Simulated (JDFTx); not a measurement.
Runs of JDFTx 1.7.0 (patched build) on CuO. Symmetry: Pm-3m, No. 221, cubic system. The conventional cell has a = 2.553 Å, b = 2.553 Å, c = 2.553 Å, α = 90.00°, β = 90.00°, γ = 90.00°. Cu (site symmetry m-3m) has 8 O at 2.21 Å as nearest neighbours. O (site symmetry m-3m) has 8 Cu at 2.21 Å as nearest neighbours. Measurements of this composition are mostly on another form, of space group No. 15.

| level | gap on the mesh (eV) | pressure (GPa) | relaxed volume (Å³/atom) |
| --- | --- | --- | --- |
| AM05 | none | 0.0 | 8.70 |
| LDA | none | 0.0 | 8.37 |
| SCAN | none | 0.0 | 8.76 |
| PBEsol | none | 0.0 | 8.70 |
| revPBE | none | 0.0 | (b) |
| RPBE | none | 0.0 | (a) |
| TPSS | none | 0.0 | 8.85 |
| BLYP | none | 0.0 | 9.59 |

Alike in all rows: task relaxation of cell and atoms; potentials or basis SG15-PBE-1.2 with smoothed tails; no spin polarisation; cell relaxed; k mesh 5 × 5 × 5; cutoff (eV) 1361; smearing fermi-dirac 0.05 eV; the mesh is coarse, so values aren't converged.

Q: Estimate the missing entries.

A: (a) 9.50; (b) 9.41.

Caveats: all runs use coarse meshes; the potentials were made for another functional, which shifts forces and pressure; an odd number of electrons without spin polarisation forces a metal; a magnetic or distorted state may lie lower; the run has no spin polarisation; semilocal functionals often make such compounds metallic where correlation or magnetic order opens a gap, which also shifts bond lengths; the plane waves are those of the starting cell, so after so large a change of volume the result is rough (some runs).

A gap of «none» marks a metal or a gap under the smearing width.

Runs at the PBE level aren't shown here.

Timing: 8 timed runs behind this (inputs of 2 atoms) took 18 to 94 s of wall time each (median 31 s), on one thread of Intel Xeon 6975P-C (Granite Rapids). Of these: LDA cell relaxation, 18 s; PBEsol cell relaxation, 24 s; RPBE cell relaxation, 31 s; BLYP cell relaxation, 31 s; TPSS cell relaxation, 72 s; SCAN cell relaxation, 94 s. Launch command: `jdftx -c 1 -i CuO.in -o CuO.out`. Each time covers all that its run computed. The hosts were shared with other jobs.
